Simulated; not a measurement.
All numbers below come from DFT PBE, scalar-relativistic, plane waves, PAW. All cells share a 420 eV cutoff and Γ-centred k meshes spaced at most about 0.3 Å⁻¹ (about 0.25 or finer for metals, 2π included). No spin polarisation.

All energies are static (0 K, no zero-point motion).

Two forms of Zn2O were relaxed alike.

A. Space group R-3m (No. 166), trigonal, a = 3.003 Å, c = 14.131 Å. Zn is surrounded by 3 O at 2.18 Å, 3 Zn at 2.69 Å, 6 Zn at 3.00 Å and 3 Zn at 3.17 Å; around O lie 6 Zn at 2.18 Å.

B. Space group P-3m1 (No. 164), trigonal, a = 3.021 Å, c = 4.627 Å. Zn is surrounded by 3 O at 2.18 Å, 3 Zn at 2.67 Å and 9 Zn at 3.02–3.14 Å; around O lie 6 Zn at 2.18 Å.

Question: Which would you expect to be lower, and how large is the difference?

Answer: B is lower, by 65 meV/atom. A has the anti-cadmium chloride type, space group R-3m (No. 166), 12.3 Å³/atom and no gap on its mesh; B has the anti-cadmium iodide type, space group P-3m1 (No. 164), 12.2 Å³/atom and no gap. Both come from invented guesses. The lowest form computed isn't among them: it has space group P3m1 (No. 156), 13.9 Å³/atom and lies 75 meV/atom below the best shown.

Cells relaxed within their symmetry can be saddle points. Some structure types and database cells were kept out of the candidates from the start, so a known form may be missing.
